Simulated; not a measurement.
**ThAs (rocksalt): response to moved atoms and strain**

Aim: move atoms of ThAs (rocksalt) or strain its cell, and read the forces, the stress and the rise in energy.

Program: an electronic-structure code. Level of theory: DFT HSE06, scalar-relativistic, plane waves, PAW. These are calculated values, not measurements.

## Step 1: The structure to begin with

The structure is cubic, space group Fm-3m (No. 225). Conventional cell: a = 5.984 Å, b = 5.984 Å, c = 5.984 Å, α = 90.00°, β = 90.00°, γ = 90.00°. Th (site symmetry m-3m) has 6 As at 2.99 Å as nearest neighbours. Around As (site symmetry m-3m) lie 6 Th at 2.99 Å.

As a file:

```
CELL_PARAMETERS angstrom
0.00000 2.99224 2.99224
2.99224 0.00000 2.99224
2.99224 2.99224 0.00000
ATOMIC_POSITIONS crystal
Th 0.50000 0.50000 0.50000
As 0.00000 0.00000 0.00000
```

This cell comes from an earlier session at HSE06: 26.791 Å³/atom at 0.00 GPa, on a 6×6×6 mesh.

The changes: atom 1 (Th) moved 0.2 Å along x; strain e1 = -0.02, atoms carried along.

## Step 2: Atom 1 (Th) moved 0.2 Å along x

Contents of input.yaml:

```yaml
crystal:
  lattice:
    - [0.0, 2.9922359271, 2.9922359271]
    - [2.9922359271, 0.0, 2.9922359271]
    - [2.9922359271, 2.9922359271, 0.0]
  atoms:
    - { symbol: Th, position: [0.4665801753, 0.5334198247, 0.5334198247] }
    - { symbol: As, position: [0.0, 0.0, 0.0] }
basis:
  ecutwfc: 420
  ecutrho_ratio: 4
kpoints:
  mp_grid: { grid: [6, 6, 6] }
hamiltonian:
  xc: hse06
scf:
  occupations: { method: gaussian, width: 0.05 }
output:
  forces: true
  stress: true
  eigenvalues: true
  write_density: true
  write_potential: true
  elf: true
  volumetric_format: npy
```

The run is started by

```console
$ dft run input.yaml --threads 4 --pin off --max-ram 8192MiB --backend cpu --events-out ev --progress --plain --runs-dir out
```

What it wrote, cut to the lines that bear on the results:

```text
Warning: output.stress: scf.convergence.dr2_threshold = 1e-7 eV (the SCF's general default) is looser than the 2e-10 eV advised for a printed stress (1e-10 eV for each atom of the cell: 2). What an SCF threshold leaves in a stress goes as its square root, and in the free energy as the [...]
Warning: output.stress: scf.exx.energy_threshold = 1e-6 eV is looser than the 2e-8 eV advised for a stress under a hybrid functional (1e-8 eV for each atom of the cell: 2). Every SCF of the exchange loop can meet its threshold on dr2 while the loop round them stops early: no threshold on [...]
Warning: RAYON_NUM_THREADS=4 ignored (pool sized by the plan → 4); use --threads N
[...]
Pseudopotentials: kind: paw
Pseudopotential: Th, paw, valence charge 12, recommended cutoff 420 eV (normal), Th.paw
Pseudopotential: As, paw, valence charge 15, recommended cutoff 420 eV (normal), As.paw
Functional definition: HSE06
[...]
Crystal: 2 atoms, lattice volume = 53.582 Å³
Basis set: ecut = 420 eV, 1067 PW (Γ), exchange–correlation on 60×60×60 points (8 copies of the dense FFT grid, shifted against one another)
Bands: 18, of which v1, the nominal top of the filled ones, is band 14 counted from 1 (13 counted from 0)
Symmetry: 8 space group operations
Space group: I4mm (ITA 107), of the structure as read, at distance tolerance 3.8e-5 Å
k-points: 30 of 216 (time reversal used)
[...]
SCF iter   1: F=—  HF=-18092.437006 eV  |F-HF|=—  |Δ(HF+E_count)|=         —  Δρ=2.01e-3  dr2=8.40e-4  ethr=1.77e-3  ⟨swp⟩=5.9  Hψ=2409  notcnv=0
[...]
Frozen-core exchange: fock
[...]
SCF 2 stopped early in 7 iterations: F = -18096.225363 eV  dr2 = 1.18e-6
[...]
hybrid outer 1: dexx = +1.790e-2 eV, tail = 5.99e-5 eV
[...]
Frozen-core exchange: fock
[...]
SCF iter   6: F=-18096.225638 eV  HF=-18096.225638 eV  |F-HF|=8.00e-11  |Δ(HF+E_count)|=   1.14e-9  Δρ=3.96e-7  dr2=8.85e-11  ethr=1.00e-12  ⟨swp⟩=5.3  Hψ=1713  notcnv=0
[...]
hybrid outer 2: dexx = +1.005e-6 eV, tail = 1.17e-8 eV, Δε = 4.20e-3 eV (about 9.37e-5 eV left of the loop's levels), ΔF = 1.32e-3 eV/Å (tail 4.05e-4)
hybrid SCF converged: 2 outer / 13 inner (+8 warm-up), last move |dexx| = 1.01e-6 eV, tail = 1.17e-8 eV
Stability not checked: this state was not tested for a lower state beside it, because the functional holds exact exchange (a hybrid, or Hartree-Fock), whose exchange loop this test does not read (fock_operator; see scf.lower_state_search)
Free energy (F): -18096.225638 eV
Frozen-core exchange: fock
[...]
E sigma→0 (E₀):  -18096.225313 eV
Entropy (-TS):   -0.000650 eV (-0.325 meV/atom)
Fermi energy:    14.094848 eV
[...]
--- Forces (eV/Å), atoms counted from 1 ---
  atom   1  Th    -1.77316770     0.00000000    -0.00000000
  atom   2  As     1.77321400    -0.00000000     0.00000000
[...]
--- Stress (GPa, compression-positive) ---
        4.545812       0.000000       0.000000
        0.000000      -0.102658       0.000000
        0.000000       0.000000      -0.102658
  P = ⅓ Tr σ = 1.4468 GPa (14.468 kbar)
--- Band table (eV; the first three rows and the last of 30) ---
  k-point 0: bands = ["-28.9611", "-25.0477", "-25.0443", "-25.0311", "-25.0311", "-25.0302", "-5.5357", "-5.4734", "-5.4734", "0.7908", "11.8212", "11.8212", "11.8361", "14.1006", "14.2669", "14.2669", "15.3581", "15.5208"]
[...]
```

Run time: 37 s. Hardware: 4 threads of Arm Neoverse V1, shared host; peak memory 2 GiB.

Read off: volume 26.791 Å³/atom, pressure 1.45 GPa, no gap.

Forces on the atoms, as numbers:

```tsv
atom	x (eV/Å)	y (eV/Å)	z (eV/Å)
Th1	-1.773	0.000	0.000
As2	1.773	0.000	0.000
```

The maps below are laid out on this run's own conventional cell (a, b, c = 4.232, 4.232, 5.984 Å).

Density in a lattice plane of the grid's cell (edges 4.23 and 5.98 Å, at 0.000 of the third edge), which holds Th and As.

Ten even steps from ' ' (0.06 e/Å³) to '@' (33.97 e/Å³):
```
++--                          --
..                              
                                
                                
                                
                                
                                
                                
                                
                                
                                
                                
                                
                                
                                
                                
                                
..                              
++--                          --
@@**..                      ..**
```
Columns run along the first of these edges and rows up along the second, over one cell in 16 and 20 even steps from the bottom left corner. Atoms in the plane (fractional): Th at (0.00, 0.53), As at (0.00, 0.00).

ELF in the same plane.

Ten even steps from ' ' (0.00) to '@' (0.84):
```
::--++##%%##++::..::++##%%##++--
++**##%%%%##==::..::==##%%%%##**
####%%%%##**==::::::==**##%%%%##
******++==--::::::::::--==++****
----::::......::::::......::::--
####**--........::........--**##
%%@@@@%%==......::......==%%@@@@
..==@@@@##::....::....::##@@@@==
    **@@##--....::....--##@@**..
  ..##@@##::..........::##@@##..
==##@@@@**::..........::**@@@@##
@@@@@@##--..............--##@@@@
##**++--........::........--++**
::::..........::::::........::::
----------::::::::::::::--------
########**==--::::::--==**######
####%%%%##**==::::::==**##%%%%##
++**##%%%%##++::::::++##%%%%##**
::::++##%%##++::::::++##%%##++--
--::==##%%##++::..::++##%%##==::
```
Columns run along the first of these edges and rows up along the second, over one cell in 16 and 20 even steps from the bottom left corner. Atoms in the plane (fractional): Th at (0.00, 0.53), As at (0.00, 0.00).

Both are smooth fields of the valence electrons: close to the nuclei they are not physical.

The highest ELF values outside the cores: 0.72 beside As, off the lines to its neighbours, 1.2 Å from As.

## Step 3: Strain e1 = -0.02, atoms carried along

Contents of input.yaml:

```yaml
crystal:
  lattice:
    - [0.0, 2.9922359271, 2.9922359271]
    - [2.9323912086, 0.0, 2.9922359271]
    - [2.9323912086, 2.9922359271, 0.0]
  atoms:
    - { symbol: Th, position: [0.5, 0.5, 0.5] }
    - { symbol: As, position: [0.0, 0.0, 0.0] }
basis:
  ecutwfc: 420
  ecutrho_ratio: 4
kpoints:
  mp_grid: { grid: [6, 6, 6] }
hamiltonian:
  xc: hse06
scf:
  occupations: { method: gaussian, width: 0.05 }
output:
  forces: true
  stress: true
  eigenvalues: true
```

The run is started by

```console
$ dft run input.yaml --threads 4 --pin off --max-ram 8192MiB --backend cpu --events-out ev --progress --plain --runs-dir out
```

What it wrote, cut to the lines that bear on the results:

```text
Warning: output.stress: scf.convergence.dr2_threshold = 1e-7 eV (the SCF's general default) is looser than the 2e-10 eV advised for a printed stress (1e-10 eV for each atom of the cell: 2). What an SCF threshold leaves in a stress goes as its square root, and in the free energy as the [...]
Warning: output.stress: scf.exx.energy_threshold = 1e-6 eV is looser than the 2e-8 eV advised for a stress under a hybrid functional (1e-8 eV for each atom of the cell: 2). Every SCF of the exchange loop can meet its threshold on dr2 while the loop round them stops early: no threshold on [...]
Warning: RAYON_NUM_THREADS=4 ignored (pool sized by the plan → 4); use --threads N
[...]
[... 4 set-up lines as earlier in the session ...]
[...]
Crystal: 2 atoms, lattice volume = 52.510 Å³
Basis set: ecut = 420 eV, 1001 PW (Γ), exchange–correlation on 60×60×60 points (8 copies of the dense FFT grid, shifted against one another)
[...]
hybrid outer 2: dexx = +7.622e-7 eV, tail = 1.53e-8 eV, Δε = 4.09e-3 eV (about 1.06e-4 eV left of the loop's levels)
hybrid SCF converged: 2 outer / 12 inner (+8 warm-up), last move |dexx| = 7.62e-7 eV, tail = 1.53e-8 eV
Stability not checked: this state was not tested for a lower state beside it, because the functional holds exact exchange (a hybrid, or Hartree-Fock), whose exchange loop this test does not read (fock_operator; see scf.lower_state_search)
Free energy (F): -18096.379322 eV
Frozen-core exchange: fock
[...]
E sigma→0 (E₀):  -18096.379050 eV
Entropy (-TS):   -0.000545 eV (-0.273 meV/atom)
Fermi energy:    14.390375 eV
[...]
--- Forces (eV/Å), atoms counted from 1 ---
  atom   1  Th    -0.00000000     0.00000000     0.00000000
  atom   2  As     0.00000000     0.00000000     0.00000000
[...]
--- Stress (GPa, compression-positive) ---
        5.982109       0.000000      -0.000000
        0.000000       0.652022      -0.000000
       -0.000000      -0.000000       0.652022
  P = ⅓ Tr σ = 2.4287 GPa (24.287 kbar)
--- Band table (eV; the first three rows and the last of 30) ---
  k-point 0: bands = ["-28.5789", "-24.7145", "-24.7100", "-24.7001", "-24.6953", "-24.6953", "-5.1155", "-5.0940", "-5.0940", "1.0249", "12.2993", "12.2993", "12.3905", "14.3003", "14.3003", "14.5401", "15.5971", "15.7129"]
[...]
```

Run time: 32 s. Hardware: 4 threads of Arm Neoverse V1, shared host; peak memory 2 GiB.

In short: volume 26.255 Å³/atom, pressure 2.43 GPa, metallic.

## Step 4: Results

| change | change of free energy (meV/atom) | largest force (eV/Å) | largest change of stress (GPa) |
| --- | --- | --- | --- |
| atom 1 (Th) moved 0.2 Å along x | 86.24 | 1.773 | 4.55 |
| strain e1 = -0.02, atoms carried along | 9.39 | 0.000 | 5.98 |

Moving atom 1 by 0.20 Å meets a restoring force of 1.773 eV/Å along the move, a force constant of about 8.9 eV/Å². The strain e1 = -0.02 changes that stress component by +5.98 GPa (compression positive), a ratio of 299 GPa; that is a secant over a finite strain with the atoms carried along, not the elastic constant. No change lowers the energy by more than 0.5 meV/atom; other distortions weren't tried. Spin–orbit coupling is left out, though the cell holds Th; in elements this heavy it can shift levels and gaps by tenths of an eV. The program warned that the SCF threshold is loose for the stress of this hybrid run. For a metal under a hybrid functional this mesh is coarse.
